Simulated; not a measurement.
Debugging a comparison of enthalpies under pressure of two structures of Ir (unnamed code through its Python package).

Script `transition_ir.py`:
```python
"""Enthalpies of two structures of Ir under pressure."""

import warnings

import dft
import numpy as np
from tabulate import tabulate


def diamond(first, a):
    return (
        dft.Lattice.fcc(a)
        .space_group(227, origin_choice=1)
        .atom(first, (0, 0, 0))
        .primitive()
    )


def hcp(first, a):
    return (
        dft.Lattice.from_parameters(a, a, 1.633 * a, alpha=90, beta=90, gamma=120)
        .space_group(194)
        .atom(first, (1 / 3, 2 / 3, 0.25))
    )


def ground_state(name, crystal, pressure=0.0):
    calc = (
        crystal.calculation()
        .basis(420)
        .functional("pbe")
        .scf(tolerance=1e-08)
        .kpoints(spacing=0.3)
        .occupations("cold", width=0.1)
    )
    calc = calc.relax(force_tolerance=0.02, max_steps=30, cell=True, pressure=pressure)
    return calc.run(cores=2, threads=1, backend="cpu")


def volume_per_atom(outcome):
    return abs(np.linalg.det(outcome.lattice.cell_ang)) / len(outcome.lattice.sites)

warnings.simplefilter("ignore", dft.DeckWarning)

phases = {}
phases["diamond"] = diamond("Ir", 5.27)
phases["hcp"] = hcp("Ir", 2.71)

# H = E + PV, with 1 eV per cubic angstrom equal to 160.2 GPa
pressures = [0, 20, 40, 60]
enthalpy, volume = {name: [] for name in phases}, {name: [] for name in phases}
for p in pressures:
    for name, crystal in phases.items():
        o = ground_state(name, crystal, pressure=p)
        volume[name].append(volume_per_atom(o))
        enthalpy[name].append(o.report["energy_sigma0_ev"] / len(o.lattice.sites) + p * volume[name][-1] / 160.21766)
gap = np.array(enthalpy["hcp"]) - np.array(enthalpy["diamond"])
rows = [(p, va, vb, 1000 * d) for p, va, vb, d in zip(pressures, volume["diamond"], volume["hcp"], gap)]
print(tabulate(rows, headers=["P (GPa)", "V diamond (A^3/atom)", "V hcp (A^3/atom)", "H(hcp) - H(diamond) (meV/atom)"], floatfmt=".4f", tablefmt="simple"))
crossings = [p0 - g0 * (p1 - p0) / (g1 - g0) for p0, p1, g0, g1 in zip(pressures, pressures[1:], gap, gap[1:]) if g0 * g1 < 0]
print("crossing near", [round(float(p), 1) for p in crossings], "GPa") if crossings else print("no crossing in this range")
```

Output of `python transition_ir.py`:
```text
Traceback (most recent call last):
  File "transition_ir.py", line 54, in <module>
    o = ground_state(name, crystal, pressure=p)
  File "transition_ir.py", line 37, in ground_state
    return calc.run(cores=2, threads=1, backend="cpu")
           ~~~~~~~~^^^^^^^^^^^^^^^^^^^^^^^^^^^^^^^^^^^
TypeError: Calculation.run() got an unexpected keyword argument 'cores'
```

Why does it end like this?

The fault: run() has no such keyword. Mended:

```diff
--- before
+++ after
@@ -36,3 +36,3 @@
     calc = calc.relax(force_tolerance=0.02, max_steps=30, cell=True, pressure=pressure)
-    return calc.run(cores=2, threads=1, backend="cpu")
+    return calc.run(threads=1, backend="cpu")
```

With that change:

`python transition_ir.py` gives:
```text
  P (GPa)    V diamond (A^3/atom)    V hcp (A^3/atom)    H(hcp) - H(diamond) (meV/atom)
---------  ----------------------  ------------------  --------------------------------
        0                 21.5864             14.5606                         -927.3975
       20                 19.7961             13.8371                        -1730.8182
       40                 18.5898             13.2826                        -2431.2496
       60                 17.6833             12.8318                        -3064.0006
no crossing in this range
```

Caveats:
- Absolute energies stand on the zero of these potentials, so only differences at equal settings mean something.
- At a fixed pressure a relaxation lowers the enthalpy F + PV, while F alone can rise.
- For the metals among these phases the mesh is modest: differences between phases can be off by up to 40 meV an atom.
- The program warned that this SCF threshold is loose for forces or stresses.
- Spin-orbit coupling, which matters for elements this heavy, is left out.
- Only these two structures are compared, at zero temperature and with their symmetry kept; either may be hypothetical, and another phase may be lower than both. Differences under about 40 meV an atom lie within the error of mesh and functional.
- The cells are prototypes set up for this calculation and needn't exist.
- The script silences the warnings on its input, which a real study should read.
- Wall time of the script: 19 s on 1 thread of AMD EPYC 9R45 96-Core Processor (Zen 5) (shared host), peak memory 0.41 GiB.

(Lines on the test bed's own set-up are left out of the output.)
